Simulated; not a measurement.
## The In2Se2 monolayer under a gate

Aim: charge, voltage and capacitance of the In2Se2 monolayer in a field-effect set-up.

Program: an electronic-structure code. Level of theory: plane-wave DFT, LDA, built-in PAW. Results are calculated unless marked as measured.

### 1. The starting structure

The cell holds 4 atoms: 2 Se and 2 In. Cell: a = 4.134 Å, b = 4.134 Å, c = 41.243 Å, α = 90.0°, β = 90.0°, γ = 120.0°. Vacuum lies along c.

### 2. Relaxing the slab

The starting cell is a guess, so the in-plane lattice and the atoms are relaxed first, with the slab cut off from its images along the normal.

input.yaml

```yaml
crystal:
  lattice:
    - [4.134, 0.0, 0.0]
    - [-2.067, 3.5801490192, 0.0]
    - [0.0, 0.0, 41.2429094638]
  atoms:
    - { symbol: Se, position: [0.3333333333, 0.6666666667, 0.4376509862] }
    - { symbol: In, position: [0.0, 0.0, 0.4655698393] }
    - { symbol: In, position: [0.0, 0.0, 0.5344301607] }
    - { symbol: Se, position: [0.3333333333, 0.6666666667, 0.5623490138] }
  periodic: [true, true, false]
kpoints:
  mp_grid: { grid: [12, 12, 1] }
hamiltonian:
  xc: lda
scf:
  occupations: { method: fermi_dirac, width: 0.05 }
  convergence: { dr2_threshold: 1.0e-09 }
relax:
  f_tol: 0.004
  max_steps: 90
  cell: {}
output:
  write_potential: true
  write_density: true
  volumetric_format: npy
```

Run with:

```console
dft run input.yaml --threads 4 --pin off --max-ram 12288MiB --backend cpu --events-out ev --progress --plain --runs-dir out
```

Numbers of over 12 decimals in the logs are rounded to 6 here.

The program printed:

```text
Warning: relax.cell: scf.convergence.dr2_threshold = 1e-9 eV is looser than the 1.74438096847e-10 eV advised for a relaxation that steers and ends on the stress (1e-10 eV for each atom of the cell: 4, times the square of relax.cell.stress_2d_tol = 0.05 N/m over 15.1 Å (the atoms' height at the walk's start and 5 Å past either face), 3.302e-2 GPa, over a crystal's default 0.05). What an SCF threshold leaves in a stress goes as its square root, and in the free energy as the threshold itself, and one threshold admits the most on a small cell: [figures from the program's tests cut] Set scf.convergence.dr2_threshold to 1.74438096847e-10 eV or tighter. [rest of the remark cut]
Engine: dft, aarch64-unknown-linux-gnu
Pseudopotentials: kind: paw
Pseudopotential: Se, paw, valence charge 16, recommended cutoff 420 eV (normal), Se.paw
Pseudopotential: In, paw, valence charge 13, recommended cutoff 420 eV (normal), In.paw
Functional definition: SPW92
  exchange = slater_x
  correlation = pw_c
Crystal: 4 atoms, lattice volume = 610.409 Å³
Basis set: ecut = 420 eV, 11765 PW (Γ)
Bands: 35, of which v1, the nominal top of the filled ones, is band 29 counted from 1 (28 counted from 0)
Symmetry: 12 space group operations
Space group: P-6m2 (ITA 187), of the structure as read, at distance tolerance 8.5e-5 Å
k-points: 19 of 144 (time reversal used)
Non-local potential: Se, projectors of the file, l = 0: 2, l = 1: 2, l = 2: 3, l = 3: 1
Non-local potential: In, projectors of the file, l = 0: 2, l = 1: 2, l = 2: 2, l = 3: 2
PAW form: soft (Blöchl's): semilocal exchange-correlation on the pseudo side does not see the compensation charge
PAW frozen core: Se, regenerated for the run's functional, and the local potential with it (the file was generated under x = pbe(κ = 0.804, μ = 0.219515), c = pbe(β = 0.066725))
PAW frozen core: In, regenerated for the run's functional, and the local potential with it (the file was generated under x = pbe(κ = 0.804, μ = 0.219515), c = pbe(β = 0.066725))
PAW one-centre angular grid: Se, 590 points (default); XC on 64 Gauss nodes
PAW one-centre angular grid: In, 590 points (default); XC on 64 Gauss nodes
Initial density: superposition of atomic densities (neutral atoms: chi_scale 0, normalization atom), corrected by the library's trained network
Initial wavefunctions: pseudopotential atomic-orbital guess
Functional: x = slater, c = lda
SCF iter   1: F=—  HF=-21682.482349 eV  |F-HF|=—  |Δ(HF+E_count)|=         —  Δρ=3.08e-3  dr2=7.09e-2  ethr=1.77e-3  ⟨swp⟩=13.9  Hψ=3988  notcnv=0
preconditioner: auto → Resta (q_TF=auto, 1.843 Å⁻¹)  ε∞=1.5  [insulator: Δε(μ)=0.754 eV  Ē_g=13.661 eV  σ=0.050 eV  W_gap=1.00  n_scr=66 (ndim 8)  ℏωp=9.3 eV  f_vac=0.786  D(μ)=0.00/eV (n_scr^D=0)  ε∞_Penn≈1.5  vacuum switching on, ρ_ref=1.4e-2 e/Å³]
SCF iter   2: F=—  HF=-21682.469864 eV  |F-HF|=—  |Δ(HF+E_count)|=   1.25e-2  Δρ=1.33e-3  dr2=2.54e-2  ethr=1.22e-4  ⟨swp⟩=3.6  Hψ=1440  notcnv=0  defer=19
SCF iter   3: F=—  HF=-21682.465691 eV  |F-HF|=—  |Δ(HF+E_count)|=   4.17e-3  Δρ=6.92e-4  dr2=4.03e-3  ethr=4.38e-5  ⟨swp⟩=3.1  Hψ=1164  notcnv=0  defer=19
SCF iter   4: F=—  HF=-21682.465176 eV  |F-HF|=—  |Δ(HF+E_count)|=   5.15e-4  Δρ=3.16e-4  dr2=4.76e-4  ethr=6.95e-6  ⟨swp⟩=2.5  Hψ=967  notcnv=0  defer=19
SCF iter   5: F=—  HF=-21682.465173 eV  |F-HF|=—  |Δ(HF+E_count)|=   2.95e-6  Δρ=5.64e-5  dr2=1.35e-5  ethr=8.20e-7  ⟨swp⟩=2.5  Hψ=977  notcnv=0  defer=19
SCF iter   6: F=—  HF=-21682.465178 eV  |F-HF|=—  |Δ(HF+E_count)|=   5.11e-6  Δρ=7.12e-6  dr2=3.96e-7  ethr=2.33e-8  ⟨swp⟩=2.6  Hψ=1111  notcnv=0  defer=19
SCF iter   7: F=—  HF=-21682.465250 eV  |F-HF|=—  |Δ(HF+E_count)|=   7.23e-5  Δρ=1.56e-6  dr2=1.27e-8  ethr=6.84e-10  ⟨swp⟩=2.9  Hψ=1323  notcnv=0  defer=19
SCF iter   8: F=—  HF=-21682.465250 eV  |F-HF|=—  |Δ(HF+E_count)|=  8.99e-10  Δρ=6.56e-7  dr2=2.55e-9  ethr=1.72e-12  ⟨swp⟩=12.3  Hψ=5213  notcnv=0
SCF iter   9: F=-21682.465250 eV  HF=-21682.465250 eV  |F-HF|=1.09e-11  |Δ(HF+E_count)|=   1.44e-9  Δρ=1.29e-7  dr2=9.24e-11  ethr=1.72e-12  ⟨swp⟩=9.2  Hψ=3980  notcnv=0
SCF 1 converged in 9 iterations: F = -21682.465250 eV  dr2 = 9.24e-11
  greatest PAW one-centre occupation: 1.000 electrons in one spin orbital (limit 2), on the Se atom at site 3 (counted from 0), in its partial waves of l = 2
relax step   1: F+E_penalty+E_count = -21682.46525035 eV  Δ(F+E_penalty+E_count) = +0.000e0 eV  max|allowed force component| = 5.110e-1 eV/Å  Δτ_max = 0.0000 Å  P = -2.506 N/m  Ω = 610.409 Å³  fix = [c, alpha, beta]  reactions: c +0.000 N/m  (9 SCF iters, accepted)
Crystal: 4 atoms, lattice volume = 575.227 Å³
Basis set: ecut = 420 eV, 11321 PW (Γ)
Initial density: handed on by an earlier stage of this run
Initial wavefunctions: those handed on with the density
iter 1 solved again at ethr=7.60e-5 eV; its pass at ethr=3.10e-3 eV (dr2=4.41e-2 eV) is discarded
SCF iter   1: F=—  HF=-21682.268684 eV  |F-HF|=—  |Δ(HF+E_count)|=         —  Δρ=3.94e-3  dr2=4.50e-2  ethr=7.60e-5  ⟨swp⟩=3.2  Hψ=4736  notcnv=0
preconditioner: auto → Resta (q_TF=auto, 1.861 Å⁻¹)  ε∞=1.5  [insulator: Δε(μ)=1.583 eV  Ē_g=13.957 eV  σ=0.050 eV  W_gap=1.00  n_scr=54 (ndim 8)  ℏωp=9.5 eV  f_vac=0.789  D(μ)=0.00/eV (n_scr^D=0)  ε∞_Penn≈1.5  vacuum switching on, ρ_ref=1.4e-2 e/Å³]
SCF iter   2: F=—  HF=-21682.256059 eV  |F-HF|=—  |Δ(HF+E_count)|=   1.26e-2  Δρ=1.86e-3  dr2=9.34e-3  ethr=7.60e-5  ⟨swp⟩=2.0  Hψ=1136  notcnv=0
SCF iter   3: F=—  HF=-21682.254042 eV  |F-HF|=—  |Δ(HF+E_count)|=   2.02e-3  Δρ=3.39e-4  dr2=9.69e-4  ethr=1.61e-5  ⟨swp⟩=2.7  Hψ=1146  notcnv=0
SCF iter   4: F=—  HF=-21682.253834 eV  |F-HF|=—  |Δ(HF+E_count)|=   2.08e-4  Δρ=1.26e-4  dr2=4.20e-4  ethr=1.67e-6  ⟨swp⟩=3.2  Hψ=1362  notcnv=0
SCF iter   5: F=—  HF=-21682.253759 eV  |F-HF|=—  |Δ(HF+E_count)|=   7.45e-5  Δρ=4.11e-5  dr2=6.74e-6  ethr=7.24e-7  ⟨swp⟩=2.5  Hψ=873  notcnv=0
SCF iter   6: F=—  HF=-21682.253764 eV  |F-HF|=—  |Δ(HF+E_count)|=   4.61e-6  Δρ=1.67e-5  dr2=1.66e-6  ethr=1.16e-8  ⟨swp⟩=3.2  Hψ=1362  notcnv=0
SCF iter   7: F=—  HF=-21682.253841 eV  |F-HF|=—  |Δ(HF+E_count)|=   7.70e-5  Δρ=4.39e-6  dr2=8.80e-8  ethr=2.86e-9  ⟨swp⟩=2.3  Hψ=1089  notcnv=0
SCF iter   8: F=—  HF=-21682.253841 eV  |F-HF|=—  |Δ(HF+E_count)|=   1.67e-9  Δρ=8.38e-7  dr2=5.80e-9  ethr=1.52e-10  ⟨swp⟩=3.0  Hψ=1464  notcnv=0
SCF iter   9: F=-21682.253841 eV  HF=-21682.253841 eV  |F-HF|=3.64e-12  |Δ(HF+E_count)|=  9.17e-10  Δρ=2.33e-7  dr2=4.04e-10  ethr=1.72e-12  ⟨swp⟩=11.4  Hψ=4849  notcnv=0
SCF 2 converged in 9 iterations: F = -21682.253841 eV  dr2 = 4.04e-10
[...]
SCF iter   3: F=—  HF=-21682.580687 eV  |F-HF|=—  |Δ(HF+E_count)|=   9.76e-4  Δρ=8.59e-4  dr2=7.23e-3  ethr=1.84e-5  ⟨swp⟩=3.1  Hψ=1274  notcnv=0
SCF iter   4: F=—  HF=-21682.579469 eV  |F-HF|=—  |Δ(HF+E_count)|=   1.22e-3  Δρ=1.85e-4  dr2=1.68e-4  ethr=1.25e-5  ⟨swp⟩=2.3  Hψ=852  notcnv=0
SCF iter   5: F=—  HF=-21682.579504 eV  |F-HF|=—  |Δ(HF+E_count)|=   3.58e-5  Δρ=6.35e-5  dr2=1.47e-5  ethr=2.89e-7  ⟨swp⟩=3.3  Hψ=1389  notcnv=0
SCF iter   6: F=—  HF=-21682.579501 eV  |F-HF|=—  |Δ(HF+E_count)|=   3.34e-6  Δρ=1.82e-5  dr2=1.27e-6  ethr=2.53e-8  ⟨swp⟩=2.5  Hψ=1122  notcnv=0
SCF iter   7: F=—  HF=-21682.579581 eV  |F-HF|=—  |Δ(HF+E_count)|=   7.98e-5  Δρ=3.06e-6  dr2=5.50e-8  ethr=2.18e-9  ⟨swp⟩=2.7  Hψ=1068  notcnv=0
SCF iter   8: F=—  HF=-21682.579581 eV  |F-HF|=—  |Δ(HF+E_count)|=   1.17e-8  Δρ=4.97e-7  dr2=1.28e-9  ethr=9.48e-11  ⟨swp⟩=3.0  Hψ=1341  notcnv=0
SCF iter   9: F=-21682.579581 eV  HF=-21682.579581 eV  |F-HF|=2.18e-11  |Δ(HF+E_count)|=  6.88e-10  Δρ=2.06e-7  dr2=2.28e-10  ethr=1.72e-12  ⟨swp⟩=10.2  Hψ=4456  notcnv=0
SCF 3 converged in 9 iterations: F = -21682.579581 eV  dr2 = 2.28e-10
relax step   3: F+E_penalty+E_count = -21682.57958077 eV  Δ(F+E_penalty+E_count) = -1.143e-1 eV  max|allowed force component| = 1.622e-1 eV/Å  Δτ_max = 0.0412 Å  P = -1.416 N/m  Ω = 581.761 Å³  energy of the carried Pulay correction = +9.103e-4 eV  fix = [c, alpha, beta]  reactions: c +0.000 N/m  (9 SCF iters, accepted)
[...]
relax step   4: F+E_penalty+E_count = -21682.60214777 eV  Δ(F+E_penalty+E_count) = -2.257e-2 eV  max|allowed force component| = 1.946e-1 eV/Å  Δτ_max = 0.0296 Å  P = +0.843 N/m  Ω = 553.045 Å³  energy of the carried Pulay correction = +1.868e-3 eV  fix = [c, alpha, beta]  reactions: c +0.000 N/m  (8 SCF iters, accepted)
[...]
relax step   5: F+E_penalty+E_count = -21682.60982703 eV  Δ(F+E_penalty+E_count) = -7.679e-3 eV  max|allowed force component| = 1.579e-2 eV/Å  Δτ_max = 0.0333 Å  P = +0.025 N/m  Ω = 556.947 Å³  energy of the carried Pulay correction = +1.735e-3 eV  fix = [c, alpha, beta]  reactions: c +0.000 N/m  (8 SCF iters, accepted)
[...]
relax step   6: F+E_penalty+E_count = -21682.60989291 eV  Δ(F+E_penalty+E_count) = -6.589e-5 eV  max|allowed force component| = 1.320e-3 eV/Å  Δτ_max = 0.0048 Å  P = +0.007 N/m  Ω = 557.817 Å³  energy of the carried Pulay correction = +1.705e-3 eV  fix = [c, alpha, beta]  reactions: c +0.000 N/m  (7 SCF iters, accepted)
Initial wavefunctions: pseudopotential atomic-orbital guess (no wavefunctions were taken with the density)
iter 1 solved again at ethr=1.98e-7 eV; its pass at ethr=3.10e-3 eV (dr2=1.15e-4 eV) is discarded
SCF iter   1: F=—  HF=-21682.608239 eV  |F-HF|=—  |Δ(HF+E_count)|=         —  Δρ=4.12e-5  dr2=1.53e-6  ethr=1.98e-7  ⟨swp⟩=5.4  Hψ=6737  notcnv=0
preconditioner: auto → Resta (q_TF=auto, 1.871 Å⁻¹)  ε∞=1.5  [insulator: Δε(μ)=1.674 eV  Ē_g=13.920 eV  σ=0.050 eV  W_gap=1.00  n_scr=54 (ndim 8)  ℏωp=9.7 eV  f_vac=0.782  D(μ)=0.00/eV (n_scr^D=0)  ε∞_Penn≈1.5  vacuum switching on, ρ_ref=1.4e-2 e/Å³]
SCF iter   2: F=—  HF=-21682.608314 eV  |F-HF|=—  |Δ(HF+E_count)|=   7.47e-5  Δρ=2.02e-5  dr2=4.22e-7  ethr=2.65e-9  ⟨swp⟩=2.9  Hψ=1447  notcnv=0
SCF iter   3: F=—  HF=-21682.608314 eV  |F-HF|=—  |Δ(HF+E_count)|=   9.89e-8  Δρ=5.48e-6  dr2=5.19e-8  ethr=7.28e-10  ⟨swp⟩=2.5  Hψ=935  notcnv=0
SCF iter   4: F=—  HF=-21682.608314 eV  |F-HF|=—  |Δ(HF+E_count)|=   1.48e-8  Δρ=1.38e-6  dr2=6.60e-8  ethr=8.94e-11  ⟨swp⟩=2.8  Hψ=1281  notcnv=0
SCF iter   5: F=-21682.608314 eV  HF=-21682.608314 eV  |F-HF|=6.66e-10  |Δ(HF+E_count)|=   1.17e-8  Δρ=4.95e-7  dr2=9.32e-10  ethr=1.72e-12  ⟨swp⟩=14.3  Hψ=5905  notcnv=0
SCF 7 converged in 5 iterations: F = -21682.608314 eV  dr2 = 9.32e-10
relax step   7: F+E_penalty+E_count = -21682.60831400 eV  Δ(F+E_penalty+E_count) = +1.579e-3 eV  max|allowed force component| = 1.748e-3 eV/Å  Δτ_max = 0.0000 Å  P = +0.003 N/m  Ω = 557.817 Å³  fix = [c, alpha, beta]  reactions: c +0.000 N/m  stress off target by 2.93e-3 N/m on what of the cell is left free  SCF on the basis re-selected at this cell (its energy is not comparable with the rows above)  (5 SCF iters)
basis re-selected at this cell: Δ(F+E_penalty+E_count) = +1.579e-3 eV, ΔP = -0.004 N/m vs the last step (what re-selecting the basis moved, of the pressure what is left beyond the Pulay correction that the steps carried, after the strain that the cell walked since its last selection, with what the two solves' SCF thresholds leave and, on support functions, any second-order correction that the steps lacked; it is no measure of the basis error at this ecutwfc). The dense FFT grid was sized anew with the basis: this SCF ran on 27×27×288 points, the steps before it on 30×30×288, so part of this shift can come from that change (see relax.cell in the input reference). [rest of the remark cut]
WARN: The output density's exchange-correlation potential varies sharply where the density is thin. Do not read a vacuum level from v_tot or v_xc, or from such a field of the output density. On a cell that repeats whose density bears no net charge and no dipole along the vacuum's axis use v_es (v_loc + v_h of the components); under efield.dipole_correction with no amplitude use v_es + v_field, which holds any externa [...]
SCF converged after 5 iterations
Free energy (F): -21682.608314 eV
Harris-Foulkes:  -21682.608314 eV  (|F-HF|=6.66e-10)
Internal energy: -21682.608314 eV  (E = F + TS)
E sigma→0 (E₀):  -21682.608314 eV
Fermi energy:    -5.273701 eV
--- Per-component energies (eV) ---
  E_band       = -1651.677477
  E_kinetic    = 726.789348
  E_local      = -182491.799132  (includes V_loc(G=0)·N_el)
  E_nonlocal   = -437.926095
  E_hartree    = 90565.197068
  E_xc         = -633.968691
  E_vxc        = -398.829922  (∫ρ·V_xc dr)
  E_paw        = -11685.188505  (= ΣΔE_a)
  E_vpaw       = -180.306408  (= ΣTr[D̂ρ^β])
  E_aug_tail   = -0.001156  (compensation charges beyond the density's cutoff)
  E_ewald      = 82269.285051
  E_core_change = 5.003797  (= ΣΔE_core)
  E_smearing   = -0.000000  (= −TS)
  E_closure    = 0.000000  (closes the sum)
  Σ components = -21682.608314   (vs F -21682.608314, Δ=0.00e0)
--- Forces (eV/Å), atoms counted from 1 ---
  atom   1  Se    -0.00000000     0.00000000    -0.00056804
  atom   2  In    -0.00000000    -0.00000000     0.00174804
  atom   3  In     0.00000000    -0.00000000    -0.00174804
  atom   4  Se    -0.00000000     0.00000000     0.00056804
  max |Σ_I F_I| component: 3.47e-17 eV/Å
--- 2D stress c σ (N/m, compression-positive) ---
        0.002926       0.000000       0.000000
        0.000000       0.002926       0.000000
        0.000000       0.000000       0.000000
  P = ½ c Tr σ = 0.0029 N/m
--- Band table (eV; the first three rows and the last of 19) ---
  k-point 0: bands = [... 25 lower, -6.5958, -6.5111, -6.5111, -6.2836, -4.5186, -3.3375, -1.0380, -1.0380, ... 2 higher]
  k-point 1: bands = [... 25 lower, -6.9631, -6.6921, -6.5956, -6.2246, -4.1037, -2.9182, -1.4703, -0.9585, ... 2 higher]
  k-point 2: bands = [... 25 lower, -7.6612, -6.9358, -6.8113, -6.1924, -3.5070, -2.6743, -1.6702, -0.8375, ... 2 higher]
  k-point 18: bands = [... 25 lower, -9.1091, -7.9992, -7.4940, -7.3358, -3.6801, -2.9050, -2.0905, -1.1627, ... 2 higher]
  the weakly bound empty levels are not read free of the cell's end (no_gap_told)
--- Relaxed structure (6 steps of the walk, 5 accepted, 1 SCFs on fresh bases) ---
  F+E_penalty+E_count = -21682.60831400 eV   max|allowed force component| = 1.748e-3 eV/Å   (the final SCF, on the basis selected at the relaxed cell)
  cell:  # Å, volume = 557.8165 Å³
    - [3.951898, 0, 0.0]
    - [-1.975949, 3.422444, 0.0]
    - [0.0, 0.0, 41.2429094638]
  atoms:
    - { symbol: Se, position: [0.333333, 0.666667, 0.435885] }
    - { symbol: In, position: [0, -3.700743415524894e-17, 0.466809] }
    - { symbol: In, position: [0, -3.700743415524894e-17, 0.533191] }
    - { symbol: Se, position: [0.333333, 0.666667, 0.564115] }
```

Run time: 65 s. Hardware: 4 threads of Arm Neoverse V1, shared host; peak memory 0.96 GiB.

The steps of the relaxation:

```csv
step,energy less that of the first step (eV),largest force component (eV/Å),volume (Å³)
1,0.0000,0.5110,610.41
2,0.2114,2.9249,575.23
3,-0.1143,0.1622,581.76
4,-0.1369,0.1946,553.04
5,-0.1446,0.0158,556.95
6,-0.1446,0.0013,557.82
7*,-0.1431,0.0017,557.82
```

Relaxation steps marked * repeat the geometry before them on a plane-wave basis chosen anew for their cell, so energy and pressure can jump there. Relaxation step 2 was tried and not accepted.

The run keeps the 12 symmetry operations that it works with, so distortions that break them were not tested.

```csv
cell as run,before,after,change
a (Å),4.134,3.952,-4.4 %
b (Å),4.134,3.952,-4.4 %
```

The atoms that moved most (Å, along periodic axes as changes of fractional coordinates times the final cell, across vacuum about the mean position):

```csv
atom,dx,dy,dz,length
Se1,0.000,0.000,-0.073,0.073
Se4,0.000,0.000,0.073,0.073
In2,0.000,0.000,0.051,0.051
In3,0.000,0.000,-0.051,0.051
```

Final coordinates:

```xyz
4
Lattice="3.9519 0.0000 0.0000 -1.9759 3.4224 0.0000 0.0000 0.0000 41.2429" Properties=species:S:1:pos:R:3
Se    0.0000    2.2816   17.9772
In    0.0000    0.0000   19.2526
In    0.0000    0.0000   21.9903
Se    0.0000    2.2816   23.2658
```

The lattice constant a goes from 4.134 to 3.952 Å.

(Continued in part 2 of 3.)

[Logs are printed without paths, hosts, clocks, repeated set-up lines and the standing remarks that a program may print on its own settings, such as how far it seeks lower states.]

[Hosts, paths, dates, database ids (printed as entryN), source tags and the programs' standing remarks are cut or masked in the printed files.]

[Maps of the electrostatic potential energy from the program leave out the sawtooth potential of an applied field or a dipole correction, so their vacuum need not be flat; planar profiles and work functions include it.]
